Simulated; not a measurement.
# La4Cr4As3O4 with scf.eigensolver.kind, basis.precision, hamiltonian.hubbard changed

All numbers are calculated (PBEsol, collinear spin, no spin-orbit coupling; PAW set soft_2, 420 eV, k-mesh 4×4×3 shifted by half a step), not measured. These are the settings of the reference run.

Cell:

```
cell
1.0
    -4.0544   -4.0544    0.0000
     4.0544   -4.0544    0.0000
     0.0000    0.0000    8.6631
La Cr O As
4 4 4 3
Direct
  0.7500 0.2500 0.1386
  0.2500 0.7500 0.1440
  0.7500 0.7500 0.8621
  0.2500 0.2500 0.8621
  0.0092 0.9908 0.5020
  0.4908 0.5092 0.5020
  0.0092 0.5092 0.5020
  0.4908 0.9908 0.5020
  0.4992 0.5008 0.9980
  0.0008 0.9992 0.9980
  0.0008 0.5008 0.9980
  0.4992 0.9992 0.9980
  0.7500 0.2500 0.6457
  0.2500 0.2500 0.3478
  0.7500 0.7500 0.3478
```

The reference run of this cell is solved again as a single point with these keys changed:

| key | reference run | changed run |
| --- | --- | --- |
| scf.eigensolver.kind | not typed | davidson |
| basis.precision | not typed | f64 |
| hamiltonian.hubbard | not typed | {sites: [{species: La, l: f, u_eff: 8.0}], double_counting: fll} |

How far do the results move?



| quantity | reference run | changed run |
| --- | --- | --- |
| largest force (eV/Å) | 0.02 | 0.45 |
| gap on the mesh (eV) | 0.00 | 0.00 |
| moment of the cell (μB) | 11.06 | 11.04 |

The Hamiltonian isn't the same, so energies aren't compared. It took 22 iterations.

Caveats: a single point, atoms not relaxed again; a change of U can also leave the f or d shell in another state.

Cost: 5 timed runs behind this (inputs of 8 to 16 atoms) took 7.7 to 76 s of wall time each (median 33 s), on 8 threads of Arm Neoverse V1. Of these: PBEsol single point (16 atoms), 7.7 s; PBEsol cell relaxation (2 runs, 8 atoms), 33 to 76 s each; PBEsol relaxation (15 atoms), 68 s. The times give a sense of scale, and aren't a controlled comparison. The hosts were shared, and the program was a development build.
